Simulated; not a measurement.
CdHgS₂ as one 4-atom ordering (R3m) on the zincblende lattice at its r2SCAN geometry, in a plane-wave code. The base run uses HSE06 on a modest mesh; each further run changes one setting, sensibly or not. Doubtful ones may also carry a cap on iterations. All numbers are computed, and spin polarisation is off unless an edit sets a moment.

Base input:
```yaml
crystal:
  lattice:
    - [2.0893007418, 1.2062583457, 6.802583173]
    - [-2.0893007418, 1.2062583457, 6.802583173]
    - [0.0, -2.4125166913, 6.8025831731]
  atoms:
    - { symbol: Cd, position: [1.0006510924, 0.0006510924, 0.0006510924] }
    - { symbol: Hg, position: [0.4996895815, 0.4996895815, 0.4996895815] }
    - { symbol: S, position: [0.3739237544, 0.3739237544, 0.3739237544] }
    - { symbol: S, position: [0.8757355717, 0.8757355717, 0.8757355717] }
kpoints:
  mp_grid: { grid: [4, 4, 4] }
hamiltonian:
  xc: hse06
scf:
  occupations: { method: fixed }
  n_extra_bands: 5
output:
  forces: true
  stress: true
  eigenvalues: true
```

Base results:
```
Basis set: ecut = 420 eV, 1973 PW (Γ), FFT grids on a1−a3, a2−a3, a3
Symmetry: 6 space group operations
Space group: R3m (ITA 160)
k-points: 13 of 64 (time reversal used)
Exchange kernel: α = 0.2500, screened, ω = 0.2079 Å⁻¹, Wigner–Seitz truncation, v(0) = 1039.0067 eV·Å³, q-mesh 4×4×4
hybrid SCF converged: 2 outer / 13 inner (+5 warm-up)
Free energy (F): -23881.847074 eV
Fermi energy:    6.608971 eV
--- Forces (eV/Å), atoms counted from 1 ---
  atom   1  Cd      0.00000      0.00000    -0.01234
  atom   2  Hg      0.00000      0.00000    -0.02639
  atom   3  S       0.00000      0.00000      0.06460
  atom   4  S       0.00000      0.00000    -0.02594
--- Stress (GPa, compression-positive) ---
        0.145522       0.000000       0.000000
        0.000000       0.145522       0.000000
        0.000000       0.000000      -0.033540
  P = ⅓ Tr σ = 0.0858 GPa (0.858 kbar)
--- Band table (eV; the first three rows and the last of 13) ---
  k-point 0: bands = […, 1.4885, 5.5913, 5.5913, 6.5668, 6.6090, 6.6090, 7.7091, 9.9425, 13.9391, 13.9391, …]
  k-point 1: bands = […, 1.8809, 4.0176, 4.2437, 5.1751, 5.8841, 5.9083, 9.8257, 11.4160, 12.8524, 13.2365, …]
  k-point 2: bands = […, 1.7410, 2.3965, 4.2649, 4.5137, 4.8469, 5.1685, 10.9223, 11.5050, 12.6377, 12.9622, …]
  k-point 12: bands = […, 3.3091, 4.1978, 5.8207, 5.8207, 6.3390, 6.3390, 9.1861, 9.9865, 13.4156, 13.7032, …]
```
The gap over this mesh is 1.100 eV.

Command: `dft run input.yaml --threads 4 --pin off --max-ram 3686MiB --backend cpu --events-out ev --progress --plain --runs-dir out`. It took 23 s on 4 threads of Intel(R) Xeon(R) 6975P-C (Granite Rapids), with other jobs on the host; peak host memory 1.9 GiB.

Q: These lines are set or replaced. What follows?
```yaml
hamiltonian:
  xc: { exchange: pbe, correlation: pbe, exx: { coeff: 1.0, omega: 0.3 } }
```

A: That is 100 % exact exchange, screened with ω = 0.3 1/Å, against HSE06's 25 % screened at 0.208 1/Å. The mean stress moves by -2.7 GPa and the gap on the mesh by +2.537 eV (to 3.637). Totals of different functionals aren't comparable.
```
Exchange kernel: α = 1.0000, screened, ω = 0.3000 Å⁻¹, Wigner–Seitz truncation, v(0) = 502.5745 eV·Å³, q-mesh 4×4×4
hybrid SCF converged: 4 outer / 20 inner (+6 warm-up)
Free energy (F): -23907.791307 eV
Fermi energy:    5.013899 eV
--- Forces (eV/Å), atoms counted from 1 ---
  atom   1  Cd      0.00000      0.00000    -0.01079
  atom   2  Hg      0.00000      0.00000    -0.02455
  atom   3  S       0.00000      0.00000      0.19766
  atom   4  S       0.00000      0.00000    -0.16252
--- Stress (GPa, compression-positive) ---
       -2.534335       0.000000       0.000000
        0.000000      -2.534335       0.000000
        0.000000       0.000000      -2.653336
  P = ⅓ Tr σ = -2.5740 GPa (-25.740 kbar)
--- Band table (eV; the first three rows and the last of 13) ---
  k-point 0: bands = […, -0.5511, 3.8510, 3.8510, 4.9572, 5.0139, 5.0139, 8.6514, 10.9728, 15.0388, 15.0388, …]
  k-point 1: bands = […, -0.0804, 2.1498, 2.5395, 3.3873, 4.2080, 4.2554, 10.7653, 12.5185, 13.7266, 14.1734, …]
  k-point 2: bands = […, -0.2083, 0.3774, 2.4218, 2.7085, 3.0216, 3.4134, 11.9826, 12.3657, 13.4834, 14.0691, …]
  k-point 12: bands = […, 1.5460, 2.4105, 4.0891, 4.0891, 4.7314, 4.7314, 10.1383, 10.9962, 14.3469, 14.7155, …]
```

Q: These lines are set or replaced. What follows?
```yaml
hamiltonian:
  xc: { exchange: pbe, correlation: pbe, exx: { coeff: 0.5 } }
```

A: That is 50 % exact exchange, at all ranges, against HSE06's 25 % screened at 0.208 1/Å. The mean stress moves by -1.5 GPa and the gap on the mesh by +2.404 eV (to 3.504). Totals of different functionals aren't comparable.
Lines that differ from the base's log, and the results:
```
hybrid SCF converged: 3 outer / 18 inner (+6 warm-up)
Free energy (F): -23884.079439 eV
Fermi energy:    5.213823 eV
--- Forces (eV/Å), atoms counted from 1 ---
  atom   1  Cd      0.00000      0.00000    -0.01007
  atom   2  Hg      0.00000      0.00000    -0.02596
  atom   3  S       0.00000      0.00000      0.11353
  atom   4  S       0.00000      0.00000    -0.07742
--- Stress (GPa, compression-positive) ---
       -1.380398       0.000000       0.000000
        0.000000      -1.380398       0.000000
        0.000000       0.000000      -1.515016
  P = ⅓ Tr σ = -1.4253 GPa (-14.253 kbar)
--- Band table (eV; the first three rows and the last of 13) ---
  k-point 0: bands = […, -0.2886, 4.0939, 4.0939, 5.1916, 5.2138, 5.2138, 8.7178, 11.0882, 15.1684, 15.1684, …]
  k-point 1: bands = […, 0.1520, 2.4034, 2.7178, 3.6441, 4.4260, 4.4706, 10.9267, 12.6432, 13.9788, 14.3963, …]
  k-point 2: bands = […, 0.0196, 0.6525, 2.6693, 2.9350, 3.2856, 3.6426, 12.1398, 12.6355, 13.7590, 14.1973, …]
  k-point 12: bands = […, 1.7242, 2.6132, 4.3375, 4.3375, 4.9220, 4.9220, 10.2830, 11.1256, 14.5833, 14.9101, …]
```

Q: These lines are set or replaced. What follows?
```yaml
scf:
  occupations: { method: gaussian, width: 0.001 }
```

A: Energy, stress and gap stay within 1 meV an atom, 0.1 GPa and 0.005 eV of the base. The width is small against the gap, so it doesn't matter.

Spin-orbit coupling is left out; in compounds of Pb, Bi, Tl or Hg it can lower a gap by up to about 1 eV, split its edges or invert the bands.

The stress of a hybrid is loosely converged in these runs.
